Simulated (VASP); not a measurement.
# Si3O8 (a cell with a defect) in VASP: a series of runs

Runs on Si3O8 (a cell with a defect). Level: PBE. Tasks: single point.

Everything below comes from runs of VASP 6.6.1. Logs are shortened: lines on timing, memory, paths and dates and some standing lists are left out, and cuts for length are marked.

## Step 1: The structure

The cell holds a defect, 11 atoms: a = 4.579 Å, b = 4.537 Å, c = 8.078 Å, α = 74.69°, β = 92.28°, γ = 117.47°.

The cell was built by a generator and needn't be a form met in nature.

## Step 2: Single point, PBE

INCAR

```
SYSTEM = Si3O8
ALGO = Fast ; EDIFF = 1E-6
ENCUT = 520 ; GGA = PE
ISIF = 2 ; ISMEAR = -1
LASPH = .True. ; LCHARG = .False.
LREAL = .False. ; LWAVE = .False.
NBANDS = 41 ; NELM = 100
PREC = Accurate ; SIGMA = 0.05
```

KPOINTS

```
k-points
0
Gamma
  4 4 2
  0 0 0
```

POSCAR

```
Si3O8
1.0
   -2.1892990000      2.2075930000      3.3618700000
    4.5355250000      0.0059860000      0.0989250000
    2.2012710000      6.9158030000     -3.5460690000
O Si
8 3
Direct
    0.3211976913      0.2917377003      0.0686317819
    0.8368592779      0.2912070304      0.5668095449
    0.2227876435      0.1402384323      0.4894789644
    0.7231418421      0.1362659052      0.9939631658
    0.0673014485      0.9756642324      0.8014072216
    0.5658981776      0.9694384122      0.3030340925
    0.3773596860      0.5942993335      0.6459784819
    0.8834616625      0.6011223823      0.1424259626
    0.0022820797      0.0116220526      0.9996711195
    0.5052852391      0.0057161398      0.5006997201
    0.6241067288      0.2650462154      0.1278191105
```

Potentials or basis: VASP PAW PBE potentials, release 64 (O, Si).

On the command line:

```sh
$ cat potpaw_PBE.64/O/POTCAR potpaw_PBE.64/Si/POTCAR > POTCAR
$ mpirun -np 1 vasp_std > vasp.out
```

OUTCAR:

```text
SYSTEM = Si3O8
   EDIFF = 1E-6
   ENCUT = 520
   GGA = PE
   ISIF = 2
   ISMEAR = -1
   LASPH = .True.
   LREAL = .False.
   NELM = 100
   PREC = Accurate

 ion  position               nearest neighbor table
   1  0.321  0.292  0.069-  11 1.50   9 1.63
   2  0.837  0.291  0.567-  10 1.66
   3  0.223  0.140  0.489-  10 1.66
   4  0.723  0.136  0.994-  11 1.53   9 1.61
   5  0.067  0.976  0.801-   9 1.70
   6  0.566  0.969  0.303-  11 1.60  10 1.69
   7  0.377  0.594  0.646-  10 1.76
   8  0.883  0.601  0.142-  11 1.47   9 1.75
   9  0.002  0.012  1.000-   4 1.61   1 1.63   5 1.70   8 1.75  11 2.81  11 2.83  11 2.90
  10  0.505  0.006  0.501-   3 1.66   2 1.66   6 1.69   7 1.76  11 2.90
  11  0.624  0.265  0.128-   8 1.47   1 1.50   4 1.53   6 1.60   9 2.81   9 2.83  10 2.90   9 2.90

  LATTYP: Found a triclinic cell.
 ALAT       =     4.7309418158
 B/A-ratio  =     0.9589227328
 C/A-ratio  =     1.9288470424
 COS(alpha) =     0.0021907010
 COS(beta)  =     0.4536825993
 COS(gamma) =     0.5123827041

  Lattice vectors:

 A1 = (   2.3462260000,   2.2135790000,   3.4607950000)
 A2 = (   4.5355250000,   0.0059860000,   0.0989250000)
 A3 = (   0.0119720000,   9.1233960000,  -0.1841990000)

Analysis of symmetry for initial positions (statically):
=====================================================================
 Subroutine PRICEL returns:
 Original cell was already a primitive cell.

 Routine SETGRP: Setting up the symmetry group for a
 triclinic supercell.

 Subroutine GETGRP returns: Found  1 space group operations
 (whereof  1 operations were pure point group operations)
 out of a pool of  2 trial point group operations.

The static configuration has the point symmetry C_1 .

Analysis of symmetry for dynamics (positions and initial velocities):
=====================================================================
 Subroutine PRICEL returns:
 Original cell was already a primitive cell.

 Routine SETGRP: Setting up the symmetry group for a
 triclinic supercell.

 Subroutine GETGRP returns: Found  1 space group operations
 (whereof  1 operations were pure point group operations)
 out of a pool of  2 trial point group operations.

The dynamic configuration has the point symmetry C_1 .

 Subroutine INISYM returns: Found  1 space group operations
 (whereof  1 operations are pure point group operations),
 and found     1 'primitive' translations

----------------------------------------------------------------------------------------

                                     Primitive cell

  volume of cell :     142.9371

  direct lattice vectors                    reciprocal lattice vectors
    -2.189299000  2.207593000  3.361870000    -0.004934845  0.114043454  0.219352509
     4.535525000  0.005986000  0.098925000     0.217426397  0.002539706  0.139923541
     2.201271000  6.915803000 -3.546069000     0.001387057  0.108190367 -0.070140611

  length of vectors
     4.579155693  4.536607655  8.077656251     0.247276738  0.258571626  0.128944890

  position of ions in fractional coordinates (direct lattice)
     0.321197691  0.291737700  0.068631782
     0.836859278  0.291207030  0.566809545
     0.222787643  0.140238432  0.489478964
     0.723141842  0.136265905  0.993963166
     0.067301448  0.975664232  0.801407222
     0.565898178  0.969438412  0.303034092
     0.377359686  0.594299333  0.645978482
     0.883461662  0.601122382  0.142425963
     0.002282080  0.011622053  0.999671120
     0.505285239  0.005716140  0.500699720
     0.624106729  0.265046215  0.127819110

  ion indices of the primitive-cell ions
   primitive index   ion index
                 1           1
                 2           2
                 3           3
                 4           4
                 5           5
                 6           6
                 7           7
                 8           8
                 9           9
                10          10
                11          11

----------------------------------------------------------------------------------------

 KPOINTS: k-points

Automatic generation of k-mesh.
 Grid dimensions read from file:
 generate k-points for:    4    4    2

 Generating k-lattice:

  Cartesian coordinates                     Fractional coordinates (reciprocal lattice)
    -0.001233711  0.028510864  0.054838127     0.250000000 -0.000000000  0.000000000
     0.054356599  0.000634927  0.034980885     0.000000000  0.250000000  0.000000000
     0.000693529  0.054095184 -0.035070305     0.000000000  0.000000000  0.500000000

  Length of vectors
     0.061819185  0.064642907  0.064472445

  Shift w.r.t. Gamma in fractional coordinates (k-lattice)
     0.000000000  0.000000000  0.000000000

 Subroutine IBZKPT returns following result:
 ===========================================

 Found     20 irreducible k-points:

 Following reciprocal coordinates:
            Coordinates               Weight
  0.000000  0.000000  0.000000      1.000000
  0.250000  0.000000  0.000000      2.000000
  0.500000  0.000000  0.000000      1.000000
  0.000000  0.250000  0.000000      2.000000
  0.250000  0.250000  0.000000      2.000000
  0.500000  0.250000 -0.000000      2.000000
[... 12 lines left out ...]
  0.250000  0.500000  0.500000      2.000000
  0.500000  0.500000  0.500000      1.000000
   k-points           NKPTS =     20   k-points in BZ     NKDIM =     20   number of bands    NBANDS=     41
   number of dos      NEDOS =    301   number of ions     NIONS =     11
   total plane-waves  NPLWV =  77760
   dimension x,y,z NGX =    36 NGY =   36 NGZ =   60
   dimension x,y,z NGXF=    72 NGYF=   72 NGZF=  120
   ions per type =               8   3
   NGX,Y,Z   is equivalent  to a cutoff of  13.07, 13.19, 12.35 a.u.
   NGXF,Y,Z  is equivalent  to a cutoff of  26.14, 26.38, 24.70 a.u.
 SYSTEM =  Si3O8
   PREC   = accura    normal or accurate (medium, high low for compatibility)
   ISTART =      0    job   : 0-new  1-cont  2-samecut
   ICHARG =      2    charge: 1-file 2-atom 10-const
   ISPIN  =      1    spin polarized calculation?
   LNONCOLLINEAR =      F non collinear calculations
   LSORBIT =      F    spin-orbit coupling
   LASPH  =      T    aspherical Exc in radial PAW
   ENCUT  =  520.0 eV  38.22 Ry    6.18 a.u.   8.51  8.44 15.02*2*pi/ulx,y,z
   NELM   =    100;   NELMIN=  2; NELMDL= -5     # of ELM steps
   EDIFF  = 0.1E-05   stopping-criterion for ELM
   LREAL  =      F    real-space projection
   EDIFFG = 0.1E-04   stopping-criterion for IOM
   NSW    =      0    number of steps for IOM
   IBRION =     -1    ionic relax: 0-MD 1-quasi-New 2-CG
   NFREE  =      0    steps in history (QN), initial steepest desc. (CG)
   ISIF   =      2    stress and relaxation
   ISYM   =      2    0-nonsym 1-usesym 2-fastsym
   POTIM  = 0.5000    time-step for ionic-motion
   TEBEG  =    0.0;   TEEND  =   0.0 temperature during run
   PSTRESS=    0.0 pullay stress
   NELECT =      60.0000    total number of electrons
   NUPDOWN=      -1.0000    fix difference up-down
   EMIN   =  10.00;   EMAX   =-10.00  energy-range for DOS
   EFERMI =   0.00;   METHOD = LEGACY
   ISMEAR =    -1;   SIGMA  =   0.05  broadening in eV -4-tet -1-fermi 0-gaus
   EFERMI_NEDOS =   21; number of points for ismear=-14 and -15
   IALGO  =     68    algorithm
   IMIX   =      4    mixing-type and parameters
     AMIX     =   0.40;   BMIX     =  1.00
     AMIX_MAG =   1.60;   BMIX_MAG =  1.00
  volume/ion in A,a.u.               =      12.99        87.69
  Fermi-wavevector in a.u.,A,eV,Ry     =   1.225773  2.316376 20.443034  1.502521
  Thomas-Fermi vector in A             =   2.360799
   LORBIT       =      0    0 simple, 1 ext, 2 COOP (PROOUT), +10 PAW based schemes
   GGA     = PE    functional components
   LHFCALC =     F    Hartree Fock is set to
   AEXX    =    0.0000 exact exchange contribution
   IVDW    =     0    specifies the selected vdW correction
   LEPSILON=     F    determine dielectric tensor
   LRPA    =     F    only Hartree local field effects (RPA)
 non-spin polarized calculation
 RMM-DIIS sequential band-by-band and
  energy-cutoff  :      520.00
  volume of cell :      142.94
 maximum number of plane-waves:      3869
 NGX is ok and might be reduce to    36
   NGX = 17   NGY = 17   NGZ = 31

 number of electron      60.0000000 magnetization

 Free energy of the ion-electron system (eV)
  ---------------------------------------------------
  ext. energy  EPLUGINS =         0.00000000
  ---------------------------------------------------
  free energy    TOTEN  =       -70.68100188 eV

  energy without entropy =      -70.56082518  energy(sigma->0) =      -70.62091353

 E-fermi :   0.1794     XC(G=0):  -9.0934

 val. band max:        0.1729748355   @ k =   0.2500   0.2500   0.5000
 cond. band min:       0.1842234675   @ k =   0.5000   0.0000   0.5000
 fundamental gap:      0.0112486319
 Fermi energy:         0.1794436321

 k-point     1 :       0.0000    0.0000    0.0000
  band No.  band energies     occupation
      1     -20.0596      2.00000
      2     -18.1688      2.00000
      3     -17.8551      2.00000
      4     -17.7834      2.00000
      5     -17.3007      2.00000
      6     -16.1335      2.00000
[... 33 lines left out ...]
     40      11.6400      0.00000
     41      11.9856      0.00000

 k-point     2 :       0.2500    0.0000    0.0000
  band No.  band energies     occupation
      1     -19.8448      2.00000
      2     -18.2921      2.00000
      3     -17.9562      2.00000
      4     -17.8333      2.00000
      5     -17.1731      2.00000
      6     -16.2797      2.00000
[... 781 lines left out ...]
     40      10.7289      0.00000
     41      11.8223      0.00000

 k-point    20 :       0.5000    0.5000    0.5000
  band No.  band energies     occupation
      1     -19.5328      2.00000
      2     -18.6075      2.00000
      3     -17.9629      2.00000
      4     -17.8305      2.00000
      5     -16.9118      2.00000
      6     -16.7068      2.00000
[... 33 lines left out ...]
     40      11.0067      0.00000
     41      11.3045      0.00000

------------------------ aborting loop because EDIFF is reached ----------------------------------------

  FORCE on cell =-STRESS in cart. coord.  units (eV):
  Direction    XX          YY          ZZ          XY          YZ          ZX
  --------------------------------------------------------------------------------------
  -------------------------------------------------------------------------------------
  Total        8.0814972      8.3558765      9.6855433      2.6988271      7.1999326     -2.9208852
  in kB       90.5852145     93.6607227    108.5649104     30.2510570     80.7037878    -32.7400979
  external PRESSURE =      97.6036159 kB  Pullay stress =       0.0000000 kB

 VOLUME and BASIS-vectors are now :
 -----------------------------------------------------------------------------
  energy-cutoff  :      520.00
  volume of cell :      142.94
      direct lattice vectors                 reciprocal lattice vectors
    -2.189299000  2.207593000  3.361870000    -0.004934845  0.114043454  0.219352509
     4.535525000  0.005986000  0.098925000     0.217426397  0.002539706  0.139923541
     2.201271000  6.915803000 -3.546069000     0.001387057  0.108190367 -0.070140611

 POSITION                                       TOTAL-FORCE (eV/Angst)
 -----------------------------------------------------------------------------------
      0.77106      1.18546      0.86531         2.357117     -4.573623     -4.074263
      0.73634      5.76913      0.83227        -0.084125     -0.247249     -1.009986
      1.22578      3.87780     -0.97287        -0.062049      0.149465      0.910174
      1.22285      8.47127     -1.08007        -4.060755     -2.091776      2.677415
      6.04192      5.69679     -2.51907         0.181401      1.062533     -1.146844
      3.82505      3.35080      0.92380         0.280404      2.581142     -2.146119
      3.29128      5.30407     -0.96326         1.420962     -0.588708      1.455210
      1.10576      2.93891      2.52450         7.441545      2.622403      6.039130
      2.24826      6.91864     -3.53608        -1.589787     -0.851352      0.132952
      0.02188      4.57824     -0.07625        -2.011499      0.329480     -0.674581
      0.11713      2.26333      1.67113        -3.873215      1.607684     -2.163090
 -----------------------------------------------------------------------------------
    total drift:                                0.000239      0.001143     -0.000064

  FREE ENERGIE OF THE ION-ELECTRON SYSTEM (eV)
  ---------------------------------------------------
  free  energy   TOTEN  =       -70.6810018783 eV

  energy  without entropy=      -70.5608251802  energy(sigma->0) =      -70.62091353
```

Run time: 91 s. Hardware: 1 thread of Intel Xeon 6975P-C (Granite Rapids), shared host; peak memory 0.29 GiB.

Results:

- Free energy: -70.6810 eV
- Pressure: 9.8 GPa
- Largest force: 9.936 eV/Å
- Band gap on the k mesh: none (metal or under the smearing width)

Forces on the atoms (eV/Å):
```
O    2.357 -4.574 -4.074
O   -0.084 -0.247 -1.010
O   -0.062  0.149  0.910
O   -4.061 -2.092  2.677
O    0.181  1.063 -1.147
O    0.280  2.581 -2.146
O    1.421 -0.589  1.455
O    7.442  2.622  6.039
Si  -1.590 -0.851  0.133
Si  -2.011  0.329 -0.675
Si  -3.873  1.608 -2.163
```

Levels at points of the mesh, in eV from the Fermi level:
```tsv
k point	band 26	band 27	band 28	band 29	band 30	band 31	band 32	band 33	band 34	band 35
(0.00, 0.00, 0.00)	-0.97	-0.69	-0.38	-0.20	-0.09	0.19	0.38	6.17	8.30	8.58
(0.50, 0.00, 0.00)	-1.02	-0.73	-0.40	-0.34	-0.04	0.03	0.18	8.21	8.58	8.91
(0.00, 0.50, 0.00)	-1.04	-0.60	-0.33	-0.26	-0.12	0.10	0.43	8.41	8.81	9.20
(0.50, 0.50, 0.00)	-1.04	-0.67	-0.34	-0.14	-0.09	0.09	0.27	8.15	8.69	9.47
(0.00, 0.00, 0.50)	-1.03	-0.72	-0.38	-0.22	-0.15	0.14	0.36	6.81	7.55	8.59
(0.50, 0.00, 0.50)	-1.03	-0.84	-0.41	-0.37	0.00	0.13	0.23	8.21	8.76	9.01
(0.00, 0.50, 0.50)	-0.88	-0.67	-0.39	-0.28	-0.16	0.06	0.43	8.42	8.58	9.33
(0.50, 0.50, 0.50)	-1.10	-0.62	-0.31	-0.15	-0.01	0.10	0.31	8.10	8.94	9.47
```

Caveat: the k mesh is coarse (spacing up to 0.41 Å⁻¹), so the values aren't converged.

(Part 1 of 2 ends here.)
